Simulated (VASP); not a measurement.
# SrO, NMR shieldings: which settings are enough?

SrO, Fm-3m (no. 225), 2 atoms in the cell. PBE, GIPAW shieldings; PAW potentials Sr_sv_GW, O_GW (PBE set). VASP 6.6.1.

Wanted: isotropic shielding within 3 ppm; span within 6 ppm.

POSCAR:
```
SrO
1.0
    0.0000000000      2.5663000000      2.5663000000
    2.5663000000      0.0000000000      2.5663000000
    2.5663000000      2.5663000000      0.0000000000
Sr O
1 1
Direct
    0.5000000000      0.5000000000      0.5000000000
    0.0000000000      0.0000000000      0.0000000000
```

The series start from ENCUT (eV): 650; k mesh: 11 × 11 × 11; EDIFF (eV): 1e-8; PREC: Accurate; LNMR_SYM_RED: yes. Each series keeps the choices made before it, and each single choice may use up half of a tolerance.

## ENCUT (eV)

| ENCUT (eV) | Isotropic shielding, largest deviation (ppm) | Span, largest deviation (ppm) |
|---|---|---|
| 450 | 3.8 | 0.0 |
| 550 | 2.4 | 0.0 |
| 650 | 1.2 | 0.0 |
| 750 | 0.4 | 0.0 |
| 850 | 0.2 | 0.0 |
| 1000 (reference) | 0.0 | 0.0 |

## k mesh

| k mesh | Isotropic shielding, largest deviation (ppm) | Span, largest deviation (ppm) |
|---|---|---|
| 5 × 5 × 5 | 10.5 | 0.0 |
| 6 × 6 × 6 | 2.9 | 0.0 |
| 8 × 8 × 8 | 0.1 | 0.0 |
| 9 × 9 × 9 | 0.1 | 0.0 |
| 11 × 11 × 11 | 0.0 | 0.0 |
| 13 × 13 × 13 | 0.0 | 0.0 |
| 15 × 15 × 15 (reference) | 0.0 | 0.0 |

## EDIFF (eV)

| EDIFF (eV) | Isotropic shielding, largest deviation (ppm) | Span, largest deviation (ppm) |
|---|---|---|
| 0.0001 | 27.5 | 0.0 |
| 1e-5 | 14.3 | 0.0 |
| 1e-6 | 3.8 | 0.0 |
| 1e-7 | 1.1 | 0.0 |
| 1e-8 (reference) | 0.0 | 0.0 |

## PREC

| PREC | Isotropic shielding, largest deviation (ppm) | Span, largest deviation (ppm) | Time (s) |
|---|---|---|---|
| Accurate | 0.0 | 0.0 | 111 |
| Normal | 0.1 | 0.0 | 63 |

## LNMR_SYM_RED

| LNMR_SYM_RED | Isotropic shielding, largest deviation (ppm) | Span, largest deviation (ppm) | Time (s) |
|---|---|---|---|
| yes | 0.0 | 0.0 | 63 |
| no | 0.0 | 0.0 | 66 |

## Question

The rows run from the loosest to the tightest (no order: PREC, LNMR_SYM_RED). For each series: choose the loosest value from which every tighter one stays within half of the tolerance; where there is no order, keep the first row unless others stay within half of the tolerance and take at least 30 % less time, and then take the fastest.

## Answer

- ENCUT (eV): 650
- k mesh: 8 × 8 × 8
- EDIFF (eV): 1e-7
- PREC: Normal
- LNMR_SYM_RED: yes

## All choices together

| Input | Isotropic shielding, largest deviation (ppm) | Span, largest deviation (ppm) |
|---|---|---|
| defaults but for LCHIMAG, on a 9 × 9 × 9 mesh (naive) | 19.9 | 0.0 |
| chosen settings | 1.8 | 0.0 |
| reference settings throughout | 0.0 | 0.0 |

The tolerance is met.

Values of the reference run: Isotropic shielding: 2554, -213.6 ppm; Span: 0, 0 ppm.

## The input

INCAR:
```
SYSTEM = SrO
GGA      = PE             ! functional
PREC     = Normal         ! precision mode
ENCUT    = 650            ! plane-wave cutoff, eV
EDIFF    = 1E-7           ! SCF threshold, eV
LREAL    = .FALSE.        ! projectors in reciprocal space
LASPH    = .TRUE.         ! aspherical terms in the spheres
ALGO     = Normal         ! electronic algorithm
NELM     = 120            ! most SCF steps
LWAVE    = .FALSE.        ! write WAVECAR
LCHARG   = .FALSE.        ! write CHGCAR
LCHIMAG  = .TRUE.       
LNMR_SYM_RED= .TRUE.       
NLSPLINE = .TRUE.       
ISMEAR   = 0              ! smearing method
SIGMA    = 0.01           ! smearing width, eV
KPAR     = 2             
```

KPOINTS:
```
Automatic mesh
0
Gamma
  8 8 8
  0 0 0
```

Commands:
```
cat potpaw_PBE.64/Sr_sv_GW/POTCAR potpaw_PBE.64/O_GW/POTCAR > POTCAR
mpirun -np 2 vasp_std > vasp.out
```

Limits: The response is non-relativistic, which costs accuracy next to heavy atoms.

The chosen input took VASP 6.6.1 63 s on 2 cores (AMD EPYC 9R45 (Zen 5)), a shared host.

## An input that fails: the Gamma-only program

VASP's message: The Gamma-only version (vasp_gam) does not support the use of LCHIMAG = .TRUE.. Please use vasp_std or vasp_ncl.

k mesh: 11 × 11 × 11 becomes 1 × 1 × 1.

Changes against the starting input:
```
- KPAR = 2
- vasp_std
+ vasp_gam
```
